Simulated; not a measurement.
Sb as a buckled honeycomb monolayer at its r2SCAN geometry, run at 4 levels of theory. No magnetic order. The prototype was imposed, so other structures may be more stable.

The LDA input:
```yaml
crystal:
  lattice:
    - [4.1051830053, 0.0, 0.0]
    - [-2.0525915027, 3.5551927698, 0.0]
    - [0.0, 0.0, 26.8552477996]
  atoms:
    - { symbol: Sb, position: [0.3333333333, 0.6666666667, 0.3149797942] }
    - { symbol: Sb, position: [0.6666666667, 0.3333333333, 0.3749272228] }
  periodic: [true, true, false]
kpoints:
  mp_grid: { grid: [12, 12, 1] }
  band_path:
    path:
      - [0.0, 0.0, 0.0]
      - [0.5, 0.0, 0.0]
      - [0.3333333333, 0.3333333333, 0.0]
      - [0.0, 0.307292, 0.0]
    npoints: 1
hamiltonian:
  xc: lda
scf:
  occupations: { method: fixed }
  n_extra_bands: 4
output:
  forces: true
  stress: true
  eigenvalues: true
```

Main results, then, where recorded, the levels near the gap in eV from the Fermi energy (columns number the bands from 0), one row a point of the path (Γ, M, K, Γ–M (0.61)):
```
Crystal: 2 atoms, lattice volume = 391.945 Å³
Symmetry: 12 space group operations
Space group: P-3m1 (ITA 164)
```
```
Basis set: ecut = 420 eV, 7601 PW (Γ)
k-points: 19 of 144
SCF converged after 6 iterations
Free energy (F): -12671.139536 eV
Fermi energy:    -5.138073 eV
--- Forces (eV/Å), atoms counted from 1 ---
  atom   1  Sb      0.00000      0.00000      0.19395
  atom   2  Sb      0.00000      0.00000    -0.19395
--- 2D stress c σ (N/m, compression-positive) ---
       -1.151063       0.000000       0.000000
        0.000000      -1.151063       0.000000
        0.000000       0.000000       0.000000
  P = ½ c Tr σ = -1.1511 N/m
```
```tsv
band_10	band_11	band_12	band_13	band_14	band_15	band_16	band_17
-11.382	-6.311	-0.517	0.000	0.000	1.517	2.832	2.832
-9.443	-7.842	-2.922	-1.561	-1.412	1.631	2.535	3.643
-8.549	-8.549	-3.539	-1.746	-1.746	1.554	3.676	3.676
-10.410	-6.780	-2.929	-1.189	-0.640	1.275	3.263	3.640
```

LDA gives an indirect gap of 1.28 eV, from Γ to Γ–M (0.61 of the way from Γ); the least direct gap is 1.52 eV at Γ.

PBE+SOC. Against the first input these blocks differ (the band path and keys that only write files left aside):
```yaml
hamiltonian:
  xc: pbe
scf:
  occupations: { method: fixed }
  n_extra_bands: 8
magnetization:
  noncollinear: true
  spin_orbit: true
```

```
Basis set: ecut = 420 eV, 7601 PW (Γ)
k-points: 19 of 144
SCF converged after 6 iterations
Free energy (F): -12973.643357 eV
Fermi energy:    -4.633657 eV
--- Forces (eV/Å), atoms counted from 1 ---
  atom   1  Sb      0.00000      0.00000    -0.27785
  atom   2  Sb      0.00000      0.00000      0.27785
--- 2D stress c σ (N/m, compression-positive) ---
        0.427740       0.000000       0.000000
        0.000000       0.427740       0.000000
        0.000000       0.000000       0.000000
  P = ½ c Tr σ = 0.4277 N/m
```
```tsv
band_20	band_21	band_22	band_23	band_24	band_25	band_26	band_27	band_28	band_29	band_30	band_31	band_32	band_33	band_34	band_35
-11.573	-11.573	-6.467	-6.467	-1.011	-1.011	-0.326	-0.326	0.000	0.000	1.305	1.305	2.372	2.372	2.833	2.833
-9.620	-9.620	-8.012	-8.012	-3.188	-3.188	-2.005	-2.005	-1.530	-1.530	1.400	1.400	2.321	2.321	3.413	3.413
-8.736	-8.736	-8.701	-8.701	-3.831	-3.831	-2.111	-2.111	-1.934	-1.934	1.337	1.337	3.382	3.382	3.553	3.553
-10.596	-10.596	-6.928	-6.928	-3.221	-3.221	-1.545	-1.545	-0.850	-0.850	1.067	1.067	3.019	3.019	3.439	3.439
```

The PBE+SOC gap is indirect, 1.07 eV (Γ to Γ–M (0.61 of the way from Γ)), below the direct gap of 1.30 eV at Γ. The mean in-plane stress at these positions is +0.43 N/m, compression counted positive.

Q: Another run on the same cell gave
```
Basis set: ecut = 500 eV, 10003 PW (Γ)
k-points: 19 of 144
SCF converged after 6 iterations
Free energy (F): -12998.101215 eV
Fermi energy:    -5.151344 eV
--- Forces (eV/Å), atoms counted from 1 ---
  atom   1  Sb      0.00000      0.00000    -0.01580
  atom   2  Sb      0.00000      0.00000      0.01580
--- 2D stress c σ (N/m, compression-positive) ---
       -0.084170       0.000000       0.000000
        0.000000      -0.084170       0.000000
        0.000000       0.000000       0.000000
  P = ½ c Tr σ = -0.0842 N/m
```
```tsv
band_10	band_11	band_12	band_13	band_14	band_15	band_16	band_17
-11.761	-6.338	-0.489	0.000	0.000	2.042	3.051	3.051
-9.688	-7.978	-2.985	-1.648	-1.419	1.961	2.859	3.948
-8.729	-8.729	-3.659	-1.796	-1.796	1.842	4.092	4.092
-10.726	-6.812	-3.030	-1.254	-0.638	1.605	3.673	3.937
```
Which level of theory and mesh gave it?

A: It is r2SCAN, on 12×12×1; the blocks that differ from the first input, but for the band path:
```yaml
hamiltonian:
  xc: r2scan
```
The r2SCAN gap is indirect, 1.60 eV (Γ to Γ–M (0.61 of the way from Γ)), below the direct gap of 2.04 eV at Γ. The mean in-plane stress is -0.08 N/m (compression positive), so r2SCAN would shrink the cell's area.

Q: In the first input these blocks are replaced (the band path and keys that only write files left aside):
```yaml
kpoints:
  mp_grid: { grid: [6, 6, 1] }
hamiltonian:
  xc: hse06
scf:
  occupations: { method: fixed }
  n_extra_bands: 8
magnetization:
  noncollinear: true
  spin_orbit: true
output:
  eigenvalues: true
```
What comes out?

A:
```
Basis set: ecut = 420 eV, 7601 PW (Γ)
k-points: 7 of 36
Exchange kernel: α = 0.2500, screened, ω = 0.2079 Å⁻¹, Wigner–Seitz truncation, v(0) = 1046.8208 eV·Å³, q-mesh 6×6×1
hybrid outer 1: dexx = +5.804e-3 eV, tail = 6.57e-5 eV
hybrid outer 2: dexx = +6.083e-7 eV, tail = 2.58e-8 eV, Δε = 1.24e-3 eV
hybrid SCF converged: 2 outer / 10 inner (+4 warm-up)
Free energy (F): -12973.188798 eV
Fermi energy:    -4.972796 eV
```
```tsv
band_20	band_21	band_22	band_23	band_24	band_25	band_26	band_27	band_28	band_29	band_30	band_31	band_32	band_33	band_34	band_35
-12.777	-12.777	-7.057	-7.057	-1.116	-1.116	-0.348	-0.348	0.000	0.000	1.896	1.896	2.956	2.956	3.453	3.453
-10.574	-10.574	-8.775	-8.775	-3.497	-3.497	-2.211	-2.211	-1.664	-1.664	1.890	1.890	2.847	2.847	4.090	4.090
-9.577	-9.577	-9.539	-9.539	-4.215	-4.215	-2.328	-2.328	-2.134	-2.134	1.814	1.814	4.046	4.046	4.220	4.220
-11.680	-11.680	-7.535	-7.535	-3.552	-3.552	-1.703	-1.703	-0.927	-0.927	1.538	1.538	3.635	3.635	4.121	4.121
```
HSE06+SOC gives an indirect gap of 1.54 eV, from Γ to Γ–M (0.61 of the way from Γ); the least direct gap is 1.90 eV at Γ.

The hybrids run on coarser meshes, which limits their stresses and small splittings of levels.

Totals of different functionals, or with and without spin-orbit coupling, can't be compared.

Only the levels marked +SOC include spin-orbit coupling.

The meshes of the hybrids are coarse, so their gaps aren't converged to the digits shown.

For some runs the program warns that the potential is rough where the density is thin, which bears on empty states near the vacuum.

Cost: 7 timed runs behind this (inputs of 2 atoms) took 5.3 to 57 s of wall time each (median 11 s), on 2 threads of AMD EPYC 7R13 (Zen 3), plus one NVIDIA H100 GPU for 4 of the runs. For example: LDA single point, 5.3 s on 2 threads; PBE band structure, 6.5 s on 2 threads; PBE relaxation, 10 s on one NVIDIA H100 GPU, with 2 threads; r2SCAN relaxation, 12 s on one NVIDIA H100 GPU, with 2 threads; r2SCAN single point, 14 s on 2 threads. This isn't a like-for-like benchmark. The hosts were shared, so the times are rough. The program was a development build.
